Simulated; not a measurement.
# LaSi (FeB type): from the first guess to the electronic structure, part 2 of 3

Task: find the zero-pressure cell of LaSi (FeB type) and describe its electrons.

DFT r²SCAN, scalar-relativistic, plane waves, PAW (the target; the first runs use scalar-relativistic PBE). The steps go on from the part before.

## 3. First run at r²SCAN

Contents of input.yaml:

```yaml
crystal:
  lattice:
    - [8.4208240258, 0.0, 0.0]
    - [0.0, 4.0247537262, 0.0]
    - [0.0, 0.0, 6.0545177451]
  atoms:
    - { symbol: La, position: [0.8206659964, 0.25, 0.1137367285] }
    - { symbol: La, position: [0.3206659964, 0.25, 0.3862632715] }
    - { symbol: La, position: [0.1793340036, 0.75, 0.8862632715] }
    - { symbol: La, position: [0.6793340036, 0.75, 0.6137367285] }
    - { symbol: Si, position: [-0.0332723617, 0.25, 0.615264251] }
    - { symbol: Si, position: [0.4667276383, 0.25, 0.884735749] }
    - { symbol: Si, position: [1.0332723617, 0.75, 0.384735749] }
    - { symbol: Si, position: [0.5332723617, 0.75, 0.115264251] }
basis:
  ecutwfc: 500
  ecutrho_ratio: 4
kpoints:
  mp_grid: { grid: [4, 8, 6] }
hamiltonian:
  xc: r2scan
scf:
  occupations: { method: gaussian, width: 0.05 }
output:
  forces: true
  stress: true
  eigenvalues: true
relax:
  f_tol: 0.02
  max_steps: 40
  cell: { stress_tol: 0.2, fix: [volume] }
```

Command:

```bash
$ dft run input.yaml --threads 4 --pin off --max-ram 8192MiB --backend cpu --events-out ev --progress --plain --runs-dir out
```

What it wrote, cut to the lines that bear on the results:

```text
Warning: RAYON_NUM_THREADS=4 ignored (pool sized by the plan → 4); use --threads N
[...]
Pseudopotentials: kind: paw
Pseudopotential: La, paw, valence charge 11, recommended cutoff 500 eV (meta_gga), La.paw
Pseudopotential: Si, paw, valence charge 4, recommended cutoff 500 eV (meta_gga), Si.paw
Functional definition: r2SCAN
[...]
Crystal: 8 atoms, lattice volume = 205.198 Å³
[...]
    - { symbol: La, position: [0.17971965415182198, 0.7500000000000001, 0.8873502334015612] }
    - { symbol: La, position: [0.6797196541518219, 0.7500000000000001, 0.6126497665984388] }
    - { symbol: Si, position: [-0.0331732448110157, 0.25000000000000006, 0.6159641664098225] }
    - { symbol: Si, position: [0.4668267551889844, 0.25000000000000006, 0.8840358335901776] }
    - { symbol: Si, position: [1.0331732448110156, 0.7500000000000001, 0.3840358335901775] }
    - { symbol: Si, position: [0.5331732448110158, 0.7500000000000001, 0.11596416640982243] }
```

Run time: 19 s. Hardware: 4 threads of AMD EPYC 9R45 (Zen 5), shared host; peak memory 1.3 GiB.

Relaxation path:

```
step  energy from step 1 (meV/atom)  largest force component (eV/Å)  pressure (GPa)  volume (Å³/atom)
   1                            0.0                           0.014            0.64            25.650
   2                           -0.4                           0.029            0.61            25.650
   3                           -0.5                           0.005            0.60            25.650
   4                           -0.5                           0.005            0.60            25.650
```

Step 1 is the start. Step 4 repeats the geometry before it on a plane-wave basis chosen anew for the final cell, which leaves the energy as it was.

In short: volume 25.650 Å³/atom, pressure 0.60 GPa, no gap.

## 4. Volume 25.753 Å³/atom, shape and atoms relaxed

Contents of input.yaml:

```yaml
crystal:
  lattice:
    - [8.4829839444, 0.0, 0.0]
    - [0.0, 4.0044306703, 0.0]
    - [0.0, 0.0, 6.0648741955]
  atoms:
    - { symbol: La, position: [0.8202803458, 0.25, 0.1126497666] }
    - { symbol: La, position: [0.3202803458, 0.25, 0.3873502334] }
    - { symbol: La, position: [0.1797196542, 0.75, 0.8873502334] }
    - { symbol: La, position: [0.6797196542, 0.75, 0.6126497666] }
    - { symbol: Si, position: [-0.0331732448, 0.25, 0.6159641664] }
    - { symbol: Si, position: [0.4668267552, 0.25, 0.8840358336] }
    - { symbol: Si, position: [1.0331732448, 0.75, 0.3840358336] }
    - { symbol: Si, position: [0.5331732448, 0.75, 0.1159641664] }
basis:
  ecutwfc: 500
  ecutrho_ratio: 4
kpoints:
  mp_grid: { grid: [4, 8, 6] }
hamiltonian:
  xc: r2scan
scf:
  occupations: { method: gaussian, width: 0.05 }
output:
  forces: true
  stress: true
  eigenvalues: true
relax:
  f_tol: 0.01
  max_steps: 40
  cell: { stress_tol: 0.1, fix: [volume] }
```

Command:

```bash
$ dft run input.yaml --threads 4 --pin off --max-ram 8192MiB --backend cpu --events-out ev --progress --plain --runs-dir out
```

What it wrote, cut to the lines that bear on the results:

```text
Warning: RAYON_NUM_THREADS=4 ignored (pool sized by the plan → 4); use --threads N
[...]
Pseudopotentials: kind: paw
Pseudopotential: La, paw, valence charge 11, recommended cutoff 500 eV (meta_gga), La.paw
Pseudopotential: Si, paw, valence charge 4, recommended cutoff 500 eV (meta_gga), Si.paw
Functional definition: r2SCAN
[...]
Crystal: 8 atoms, lattice volume = 206.021 Å³
[...]
    - { symbol: La, position: [0.3202803458, 0.24999999999999997, 0.3873502334] }
    - { symbol: La, position: [0.1797196542, 0.7499999999999999, 0.8873502334] }
    - { symbol: La, position: [0.6797196542, 0.7499999999999999, 0.6126497666] }
    - { symbol: Si, position: [-0.0331732448, 0.24999999999999997, 0.6159641664] }
    - { symbol: Si, position: [0.4668267552, 0.24999999999999997, 0.8840358336] }
    - { symbol: Si, position: [1.0331732448, 0.7499999999999999, 0.3840358336] }
    - { symbol: Si, position: [0.5331732448, 0.7499999999999999, 0.11596416639999998] }
```

Run time: 10 s. Hardware: 4 threads of AMD EPYC 9R45 (Zen 5), shared host; peak memory 1.3 GiB.

Relaxation path:

```
step  energy from step 1 (meV/atom)  largest force component (eV/Å)  pressure (GPa)  volume (Å³/atom)
   1                            0.0                           0.006            0.31            25.753
   2                            0.0                           0.006            0.31            25.753
```

Step 1 is the start. Step 2 repeats the geometry before it on a plane-wave basis chosen anew for the final cell, which leaves the energy as it was. The run keeps the 8 symmetry operations that it found, so it can't reach a distortion that breaks them.

In short: volume 25.753 Å³/atom, pressure 0.31 GPa, no gap.

## 5. Stepping to 25.862 Å³/atom, shape and atoms relaxed

input.yaml: that of step 4 with these lines changed.

```diff
@@ -2,5 +2,5 @@
   lattice:
-    - [8.4829839444, 0.0, 0.0]
-    - [0.0, 4.0044306703, 0.0]
-    - [0.0, 0.0, 6.0648741955]
+    - [8.4949885242, 0.0, 0.0]
+    - [0.0, 4.0100974861, 0.0]
+    - [0.0, 0.0, 6.0734568201]
   atoms:
```

Command:

```bash
$ dft run input.yaml --threads 4 --pin off --max-ram 8192MiB --backend cpu --events-out ev --progress --plain --runs-dir out
```

What it wrote, cut to the lines that bear on the results:

```text
Warning: RAYON_NUM_THREADS=4 ignored (pool sized by the plan → 4); use --threads N
[...]
Pseudopotentials: kind: paw
Pseudopotential: La, paw, valence charge 11, recommended cutoff 500 eV (meta_gga), La.paw
Pseudopotential: Si, paw, valence charge 4, recommended cutoff 500 eV (meta_gga), Si.paw
Functional definition: r2SCAN
[...]
Crystal: 8 atoms, lattice volume = 206.897 Å³
[...]
    - { symbol: La, position: [0.17999534807678638, 0.75, 0.886637800275278] }
    - { symbol: La, position: [0.6799953480767865, 0.75, 0.6133621997247223] }
    - { symbol: Si, position: [-0.03311314264335036, 0.25000000000000006, 0.6159307731423329] }
    - { symbol: Si, position: [0.4668868573566497, 0.25000000000000006, 0.8840692268576673] }
    - { symbol: Si, position: [1.0331131426433504, 0.75, 0.38406922685766715] }
    - { symbol: Si, position: [0.5331131426433503, 0.75, 0.11593077314233292] }
```

It took 15 s on 4 threads of AMD EPYC 9R45 (Zen 5), shared host; peak memory 1.3 GiB.

Relaxation path:

```
step  energy from step 1 (meV/atom)  largest force component (eV/Å)  pressure (GPa)  volume (Å³/atom)
   1                            0.0                           0.010            0.00            25.862
   2                            0.0                           0.008            0.02            25.862
   3                            0.0                           0.008            0.02            25.862
```

Step 1 is the start. Step 3 repeats the geometry before it on a plane-wave basis chosen anew for the final cell, which leaves the energy as it was.

Result: volume 25.862 Å³/atom, pressure 0.02 GPa, metallic.

## 6. The way to zero pressure

```
step   level   mesh       relaxed  volume (Å³/atom)  pressure (GPa)
   2     PBE  4×6×4           all            25.650            0.03
   3  r²SCAN  4×8×6  shape, atoms            25.650            0.60
   4  r²SCAN  4×8×6  shape, atoms            25.753            0.31
   5  r²SCAN  4×8×6  shape, atoms            25.862            0.02
```

How the cell compares, before and after:

| cell as typed | before | after | change |
| --- | --- | --- | --- |
| a (Å) | 8.011 | 8.494 | +6.0 % |
| b (Å) | 4.295 | 4.010 | -6.6 % |
| c (Å) | 5.909 | 6.074 | +2.8 % |
| volume (Å³/atom) | 25.412 | 25.862 | +1.8 % |
| shortest distance (Å) | 2.430 | 2.514 | +3.5 % |
| space group | Pnma | Pnma | same |

[end of part 2 of 3]
